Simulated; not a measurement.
## Trial structures of AlIn3N4: starts and ends

Method: DFT PBE, scalar-relativistic, plane waves, PAW. Settings: cutoff 420 eV, Γ-centred meshes spaced at most about 0.3 Å⁻¹ (2π included), Gaussian smearing. No spin polarisation in the final relaxations.

Each guess was relaxed in cell and atoms at zero pressure, within the symmetry of its start. All energies are static (0 K, no zero-point motion). Coordination counts N atoms around Al and In (those within 1.25 times the shortest such distance or 1.15 times the sum of covalent radii; the shortest distance is added where it is long for a bond). For orderings, «n of Z unlike» gives the unlike atoms among the Z nearest shared sites at the start, averaged over those sites.

```csv
guess,made from,start group,V start (Å³/atom),end group,V end (Å³/atom),coordination at the end,gap on mesh (eV),E over the lowest end (meV/atom)
1,"Al/In on zinc blende sites, 6.0 of 12 unlike",P-43m,16.7,P-43m,14.5,"Al 4, In 4",0.42,0
2,"Al/In on zinc blende sites, 4.0 of 12 unlike",P-4m2,16.7,P-4m2,14.5,"Al 4, In 4",0.16,12
3,"Al/In on rock salt sites, 5.0 of 12 unlike",Cmmm,16.7,Cmmm,12.0,"Al 6, In 6",0.29,287
4,"Al/In on rock salt sites, 6.0 of 12 unlike",Pm-3m,16.7,?,?,?,?,?
```

Guess 4 as it starts:

Space group Pm-3m (No. 221). a = 5.108 Å, b = 5.108 Å, c = 5.108 Å, α = 90.00°, β = 90.00°, γ = 90.00°
```
atom  site  symmetry       x       y       z
  Al    1a      m-3m  0.0000  0.0000  0.0000
  In    3c    4/mm.m  0.0000  0.5000  0.5000
   N    3d    4/mm.m  0.5000  0.0000  0.0000
   N    1b      m-3m  0.5000  0.5000  0.5000
```

Q: Fill in the missing row: what does this guess relax into, and where does it rank?

A: It ends in Al and In ordered on rock salt sites, space group Pm-3m (No. 221), with a = 4.588 Å, 12.1 Å³/atom and a gap of 0.35 eV. It lies 0.34 eV/atom over the lowest end, above guess 3 and so the highest of the set. Counting N atoms around Al and In, this end has Al 6 from 2.3 Å, In 6 and the lowest (guess 1) has Al 4, In 4.

```cif
data_structure
_symmetry_space_group_name_H-M 'Pm-3m'
_symmetry_Int_Tables_number 221
_cell_length_a 4.5881
_cell_length_b 4.5881
_cell_length_c 4.5881
_cell_angle_alpha 90.000
_cell_angle_beta 90.000
_cell_angle_gamma 90.000
_cell_volume 96.58
loop_
_atom_site_label
_atom_site_type_symbol
_atom_site_symmetry_multiplicity
_atom_site_Wyckoff_symbol
_atom_site_fract_x
_atom_site_fract_y
_atom_site_fract_z
_atom_site_occupancy
Al1 Al 1 a 0.00000 0.00000 0.00000 1
In1 In 3 c 0.00000 0.50000 0.50000 1
N1 N 3 d 0.50000 0.00000 0.00000 1
N2 N 1 b 0.50000 0.50000 0.50000 1
```

Energies over the elements count from the elements' standard structures at the same level (N₂ as a molecule), with no fitted energy shifts.

Q: Is the lowest end bound against the elements?

A: Yes: its formation energy is −0.202 eV/atom. Whether it is stable depends on the other phases of the system, which aren't compared here.

Kohn–Sham gaps at this level usually fall short of measured ones. Cells relaxed within their symmetry can be saddle points. A lower structure may well exist outside this small set. Some types were kept out of the candidates beforehand, so the set may lack a known form.

Fourfold coordination clearly wins over sixfold here: both zinc blende orderings lie far below both rock salt ones, although the latter are much denser. This fits the directional sp³ bonding of AlN and InN, which favours tetrahedra at zero pressure, while compression would favour rock salt. The rock salt ends lie higher above guess 1 than its binding of 0.202 eV/atom, so both are unbound against the elements.

Mixing of unlike cations doesn't set the order by itself, since the more evenly mixed arrangement is the lower one on zinc blende sites but the higher one on rock salt sites. Size mismatch probably explains the reversal. In the Pm-3m rock salt cell every atom is fixed by symmetry, so Al must take the same 2.3 Å distance to N as the larger In, which is long for an Al–N bond. In the P-43m zinc blende cell N can move towards Al. Wurtzite-derived orderings, the natural rivals given the ground states of both binary nitrides, remain untested.

Timing: 4 of the runs behind this (PBE cell relaxation; inputs of 8 atoms) took 13 s to 1.7 min of wall time each, on one thread of AMD EPYC 9R45 (Zen 5). Launch command: `dft run input.yaml --threads 1 --pin off --max-ram 2560MiB --backend cpu --events-out ev --progress --plain --runs-dir out`. The hosts were shared, and the program was a development build.
